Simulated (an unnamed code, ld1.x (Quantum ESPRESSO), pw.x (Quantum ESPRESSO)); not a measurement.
Equation-of-state test of one TM potential (Ta (Z = 73))

tantalum (Ta), norm-conserving Troullier–Martins (Kleinman–Bylander form), made with ld1.x (Quantum ESPRESSO) 7.5 (PBEsol, scalar-relativistic). Core [Xe] 4f14, reference 5d3 6s2 6p0. Waves: 6s (bound): rc 2.50 bohr; 5d (bound): rc 1.70 bohr; 6p (bound, empty): rc 3.15 bohr. Local part: the p channel. Core correction: none.

Atomic tests: cutoffs needed: 30 Ry and 35 Ry (the cutoffs (Ry, on a coarse ladder) from which the occupation-weighted sum of valence levels, in a spherical-Bessel basis at the reference potential, stays within 10 and 1 mRy of its value at 400 Ry); ghost test: no extra level below or beside the all-electron valence levels (s, d, p, f tested) (spherical-Bessel basis up to 400 Ry, 20 bohr box); largest excitation error: -125 meV (all-electron minus pseudo) for 5d2 6s0 6p0, out of 7 test configurations.

Crystal test: sc Ta in pw.x 7.5, no spin, 12³ k-points, Fermi–Dirac smearing 0.01 Ry, cutoffs 45/180 Ry. The reference is all-electron LAPW (unnamed code) with the same functional, mesh and smearing; V0 and B0 come from Birch–Murnaghan fits to the pressures at five volumes. Errors are pseudo minus all-electron; Δ is the rms difference of the E(V) curves that follow from these fits, minima aligned, over ±6 % about the mean V0. Mesh and smearing are coarse, so the numbers serve the comparison and aren't converged zero-temperature values; the lattice is a test structure that the element need not adopt.

```csv
V (Å³/atom),P all-electron (GPa),P pseudo (GPa)
18.657,10.78,35.03
19.148,5.93,28.24
19.639,1.64,22.21
20.130,-2.16,16.86
20.621,-5.52,12.08
```

All-electron: a0 = 2.707 Å (V0 = 19.84 Å³/atom), B0 = 154.9 GPa.

Pseudopotential: mean pressure error (GPa): +20.75. The pressure does not cross zero within the volumes sampled, so no fit is given. The largest radius (3.15 bohr) exceeds half the bond length (2.55 bohr), so the spheres overlap, which is one possible source of error among others. This is a poor potential for the solid.

Task: At the middle volume, how do free energy and pressure move when the wave cutoff is lowered (ecutrho kept at four times it)?

Result:

```tsv
cutoff (Ry)	shift of F (meV/atom)	shift of P (GPa)
20	+687.6	-22.17
27	+59.1	-3.26
36	+2.6	+0.16
```

The run at the middle volume (84 k-points, 6 iterations) took about 4.5 s on one core of a shared host (Neoverse-V1, 32 threads, 247 GiB, load 26).
